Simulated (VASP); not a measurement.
## ScSi under changes of volume

One of the cells (16.080 Å³/atom); the others are scaled copies at fixed shape and fractional positions:

```
Sc Si
1.0
     0.00000    2.52404    2.52404
     2.52404    0.00000    2.52404
     2.52404    2.52404    0.00000
Sc Si
1 1
Cartesian
  0.0000 0.0000 0.0000
  2.5240 2.5240 2.5240
```

The cell was built by a generator and needn't be a form met in nature.

| Item | Value |
| --- | --- |
| Program | VASP 6.6.1 |
| Functional | r2SCAN |
| Potentials or basis | VASP PAW PBE potentials, release 64 (Sc_sv, Si) |
| Cutoff | 520 eV |
| k mesh | 9 × 9 × 9 |
| Occupations | fermi-dirac, width 0.05 eV |
| Spin | no spin polarisation |

```csv
volume (Å³/atom),energy over the lowest point (meV/atom),pressure (GPa)
14.819,384.59,44.4
15.134,301.64,40.0
15.450,?,?
16.080,100.53,28.4
16.395,47.32,25.5
16.711,0.00,22.7
```

Task: What does the run at 15.450 Å³/atom give?

Result: Energy over the lowest point 227.08 meV/atom; pressure 35.9 GPa.

Worked out: A Birch-Murnaghan fit of order 3 (a polynomial in V^(-2/3)) to the other rows has no minimum within the range. It gives 226.92 meV/atom at 15.450 Å³/atom, against the run's 227.08, and -dE/dV = 35.9 GPa, against 35.9.

Energies are extrapolated to zero smearing.

Caveats: the PAW data sets were made with another functional, which shifts forces and pressure a little.

Run times: 6 timed runs behind this (r2SCAN equation of state; inputs of 2 atoms) needed 46 to 78 s of wall time each (median 61 s), on one MPI rank of AMD EPYC 9R45 (Zen 5). Launch command: `mpirun -np 1 vasp_std > vasp.out`. The hosts were shared with other jobs.
